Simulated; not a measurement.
## Bi started on a Sr site and Bi started on a Sr site, 7.15 Å apart on the ideal sites in cubic perovskite SrZrO3, 40 atoms, charge 0

All numbers come from an electronic-structure code (PAW, plane waves, no spin–orbit coupling) at the single k point (¼, ¼, ¼) without its symmetry partners. The atoms were relaxed with PBEsol in a fixed cell; other functionals are single points on those atoms unless said otherwise. The valence top and gap of the host come from its small cell on a dense mesh, with the band extrema sought between the mesh points, lined up by the mean potential, PBEsol gap 3.31 eV, HSE06 gap 4.90 eV.

Relaxed structure:

```cif
data_structure
_symmetry_space_group_name_H-M 'P 1'
_symmetry_Int_Tables_number 1
_cell_length_a 8.2600
_cell_length_b 8.2600
_cell_length_c 8.2600
_cell_angle_alpha 90.000
_cell_angle_beta 90.000
_cell_angle_gamma 90.000
_cell_volume 563.56
loop_
_atom_site_label
_atom_site_type_symbol
_atom_site_fract_x
_atom_site_fract_y
_atom_site_fract_z
_atom_site_occupancy
Bi1 Bi 0.01686 0.95758 0.98534 1
Bi2 Bi 0.46952 0.45085 0.54070 1
Sr1 Sr 0.00736 0.00064 0.46898 1
Sr2 Sr 0.98088 0.50864 0.01372 1
Sr3 Sr 0.99345 0.48313 0.50564 1
Sr4 Sr 0.51198 0.97753 0.99529 1
Sr5 Sr 0.52367 0.99814 0.49791 1
Sr6 Sr 0.49732 0.49833 0.00882 1
Zr1 Zr 0.25181 0.24386 0.24186 1
Zr2 Zr 0.23667 0.24076 0.76814 1
Zr3 Zr 0.25303 0.74672 0.25168 1
Zr4 Zr 0.24551 0.74457 0.73980 1
Zr5 Zr 0.75325 0.25300 0.25272 1
Zr6 Zr 0.75358 0.25023 0.75445 1
Zr7 Zr 0.74704 0.74929 0.25417 1
Zr8 Zr 0.76102 0.75136 0.75439 1
O1 O 0.33024 0.23472 0.00133 1
O2 O 0.23495 0.29529 0.50853 1
O3 O 0.24933 0.79563 0.99336 1
O4 O 0.21618 0.71689 0.49329 1
O5 O 0.72453 0.29382 0.00309 1
O6 O 0.78522 0.21487 0.50467 1
O7 O 0.72130 0.70291 0.99802 1
O8 O 0.77214 0.79782 0.49833 1
O9 O 0.00626 0.25087 0.25789 1
O10 O 0.99888 0.30571 0.77426 1
O11 O 0.00004 0.79486 0.21952 1
O12 O 0.99664 0.66590 0.74212 1
O13 O 0.50547 0.28591 0.30695 1
O14 O 0.49519 0.23285 0.69600 1
O15 O 0.49881 0.74318 0.24605 1
O16 O 0.49043 0.78861 0.73323 1
O17 O 0.28048 0.00445 0.30036 1
O18 O 0.19221 0.99975 0.72106 1
O19 O 0.23222 0.50433 0.20039 1
O20 O 0.30031 0.49747 0.77271 1
O21 O 0.72271 0.00645 0.21855 1
O22 O 0.74009 0.00584 0.78008 1
O23 O 0.78955 0.50706 0.27524 1
O24 O 0.69778 0.49843 0.70816 1
```

Chemical potentials μ are those of reference phases of the elements at zero temperature by the same functional (the usual solids, diamond for C, grey Sn, and the molecules H2, N2, O2, F2, Cl2, Br2 and S8).

```csv
functional,E(defect) − E(host) − Σ nμ + q·E_VBM (eV),monopole (eV),alignment (eV),formation energy at E_F = VBM (eV),moment (μB),"wall time, shared host"
PBEsol,9.50,0.00,0.00,9.50,0 (no spin),70 s on 8 threads of Platinum 8488C (relaxation)
HSE06,10.70,0.00,0.00,10.70,0 (no spin),58 s on 8 threads of Platinum 8488C
```

HSE06 one-electron levels near the gap (the ten most localised at most), from the host's valence top:

| level (eV) | spin | filling | atoms sharing it | element of the atom with most weight |
| --- | --- | --- | --- | --- |
| -0.17 | both | 2.00 | 9.6 | O |
| 2.88 | both | 2.00 | 4.2 | Bi |
| 5.15 | both | 0.00 | 19.3 | spread |

All elements are taken at their own reference at once; growth conditions shift these energies, within the limits that competing phases set.

The ideal cubic host may itself distort, and that gain is in these energies.

One k point and a cell of this size can leave errors of several tenths of an eV in such numbers.

Hardware for the timed runs behind this: 8 threads of Arm Neoverse V2 or Intel Xeon Platinum 8488C, plus one NVIDIA GB200 GPU for one of the runs. The machines were shared with other jobs. The program was a development build.
